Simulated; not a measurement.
**CdI2-type OsSb2**

Computed with an electronic-structure code (plane waves, PAW, 420 eV cutoff): PBE, scalar-relativistic, no spin polarisation, Γ-centred 10×10×6 mesh, 0.05 eV Gaussian smearing; PAW files: the program's generated set soft_2.

```
Os Sb
1.0
     3.70908    0.00000    0.00000
    -1.85454    3.21215    0.00000
     0.00000    0.00000    5.88885
Os Sb
1 2
Direct
  0.00000 0.00000 0.00000
  0.33333 0.66667 0.27437
  0.66667 0.33333 0.72563
```

This is a trial structure; measured cells of the compound in the Crystallography Open Database are in space group Pnnm.

The geometry was relaxed with PBE and stays fixed; the gap of the first row includes a band path, the others are on their meshes. A negative pressure means that the level wants a smaller cell.

```csv
level,k-mesh,gap (eV),P (GPa),rough cost (core-min)
PBE,10×10×6,metal,0.0,–
```

Give the gap and the pressure for PBE with spin–orbit coupling (10×10×6).

Gap zero (metallic), pressure 0.6 GPa; cost of the order of 90 core-seconds.

What do the gap and the pressure become under PBEsol (10×10×6)?

Gap zero (metallic), pressure -4.4 GPa; cost about 9 core-seconds.

Give the gap and the pressure for HSE06 (6×6×4).

Gap zero (metallic), pressure -5.0 GPa; cost roughly 100 core-seconds.

Give the gap and the pressure for r²SCAN (10×10×6, 500 eV).

Gap zero (metallic), pressure -2.3 GPa; cost roughly 23 core-seconds.

Give the gap and the pressure for LDA (10×10×6).

Gap zero (metallic), pressure -6.6 GPa; cost about 9 core-seconds.

**Why the levels differ.**

To first order a pressure P at this geometry moves the equilibrium volume by ΔV/V ≈ P/B0, with B0 = 61 GPa from PBE's equation of state: PBE with spin–orbit coupling 0.55/61.2 = +0.9 %, about 23.6 Å³/atom; r²SCAN −2.34/61.2 = −3.8 %, about 22.5 Å³/atom; PBEsol −4.43/61.2 = −7.2 %, about 21.7 Å³/atom; LDA −6.56/61.2 = −10.7 %, about 20.9 Å³/atom; HSE06 −5.02/61.2 = −8.2 %, about 21.5 Å³/atom (from 23.39). These are estimates, not relaxations, and those over 6 % overshoot where the cell shrinks, since it stiffens.

The pressures rise from LDA over PBEsol to PBE. The gradient terms favour an uneven density and so weaken the binding; PBEsol's are smaller than PBE's, and LDA has none.

The hybrid's mesh is coarser. The hybrid's pressure is less tightly converged. Pressures are a third of the stress tensor's trace; costs are rough, on shared cores (Arm Neoverse V1).
